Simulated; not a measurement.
Level of theory: DFT PBE, scalar-relativistic, plane waves, PAW. Settings: cutoff 420 eV, Γ-centred meshes spaced at most about 0.3 Å⁻¹, and about 0.25 Å⁻¹ or finer for metals (2π included), Gaussian smearing. No spin polarisation in the final relaxations.

These are static total energies at zero pressure.

Two relaxed structures of Zr₅AlN₆:

A.

```
CELL_PARAMETERS angstrom
3.21291 0.00000 0.00000
0.00000 3.21291 0.00000
0.00000 0.00000 13.57040
ATOMIC_POSITIONS crystal
Zr 0.00000 0.00000 0.66301
Zr 0.50000 0.50000 0.82773
Zr 0.00000 0.00000 0.00000
Zr 0.50000 0.50000 0.17227
Zr 0.00000 0.00000 0.33699
Al 0.50000 0.50000 0.50000
N 0.00000 0.00000 0.83314
N 0.50000 0.50000 0.00000
N 0.00000 0.00000 0.16686
N 0.50000 0.50000 0.35142
N 0.00000 0.00000 0.50000
N 0.50000 0.50000 0.64858
```

B.

```
CELL_PARAMETERS angstrom
5.45481 0.00000 0.00000
-2.72741 4.72401 0.00000
0.00000 0.00000 5.44660
ATOMIC_POSITIONS crystal
Zr 0.66667 0.33333 0.00000
Zr 0.33333 0.66667 0.00000
Zr 0.00000 0.33139 0.50000
Zr 0.66861 0.66861 0.50000
Zr 0.33139 0.00000 0.50000
Al 0.00000 0.00000 0.00000
N 0.67790 0.00000 0.75616
N 0.32210 0.32210 0.75616
N 0.00000 0.67790 0.75616
N 0.67790 0.00000 0.24384
N 0.32210 0.32210 0.24384
N 0.00000 0.67790 0.24384
```

Task: Which would you expect to be lower, and how large is the difference?

Result: A is lower, by 128 meV/atom. A has Zr and Al ordered on rock salt sites, space group P4/mmm (No. 123), 11.7 Å³/atom and no gap on its mesh; B has space group P-62m (No. 189), 11.7 Å³/atom and no gap. Counting N atoms around Al and Zr (those within 1.25 times the shortest such distance or 1.15 times the sum of covalent radii; a plus sign parts nearer from farther groups), A has Zr 6, Al 2+4 and B has Zr 6, Al 6. Both come from invented guesses.

Cells relaxed within their symmetry can be saddle points.

Time and hardware: of two of the runs behind this (PBE cell relaxation; inputs of 12 atoms), the shorter took 8.4 min of wall time and the longer 11 min, on one thread of Intel Xeon at 2.5 GHz (Skylake/Cascade Lake). Launch command: `dft run input.yaml --threads 1 --pin off --max-ram 2560MiB --backend cpu --events-out ev --progress --plain --runs-dir out`. The hosts were shared, and the program was a development build.
